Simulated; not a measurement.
Computed with DFT PBE, scalar-relativistic, plane waves, PAW. All cells share a 420 eV cutoff and Γ-centred k meshes spaced at most about 0.3 Å⁻¹ (about 0.25 or finer for metals, 2π included). No spin polarisation.

These are static total energies at zero pressure.

Compare these two cells of Hg₂S, each relaxed at this level.

A.

```
CELL_PARAMETERS angstrom
-2.64439 2.64439 3.68066
2.64439 -2.64439 3.68066
2.64439 2.64439 -3.68066
ATOMIC_POSITIONS crystal
Hg 0.67590 0.67590 0.00000
Hg 0.32410 0.32410 0.00000
S 0.00000 0.00000 0.00000
```

B.

```
CELL_PARAMETERS angstrom
5.26287 0.00000 0.00000
0.00000 5.26287 0.00000
0.00000 0.00000 5.48803
ATOMIC_POSITIONS crystal
Hg 0.50000 0.00000 0.00000
Hg 0.00000 0.50000 0.00000
S 0.00000 0.00000 0.00000
```

Task: Which would you expect to be lower, and how large is the difference?

Result: B is lower, by 25 meV/atom. A has space group I4/mmm (No. 139), 34.3 Å³/atom and a gap of 0.09 eV on its mesh; B has space group P4/mmm (No. 123), 50.7 Å³/atom and no gap. Counting S atoms around Hg (those within 1.25 times the shortest such distance or 1.15 times the sum of covalent radii), A has Hg 1 and B has Hg 2. Even the lower one lies +0.16 eV/atom against the reference forms of the elements (uncorrected), so neither is stable at this level. Both come from invented guesses. The lowest form computed isn't among them: it has space group P6_3/mmc (No. 194), 23.6 Å³/atom and lies 99 meV/atom below the best shown.

The k mesh leaves some 4 meV/atom of noise in the energy of each metallic cell. No dispersion correction is applied, so the spacing and binding between layers, chains or molecules are poorly described (I4/mmm, P4/mmm), and this can change margins and order among such cells. These runs have no spin–orbit coupling, which can matter for Hg. Kohn–Sham gaps at this level usually fall short of measured ones. The missing spin–orbit coupling can work the other way here. Cells relaxed within their symmetry can be saddle points. Some candidate types were left out of the draw beforehand, so a known form may be missing.
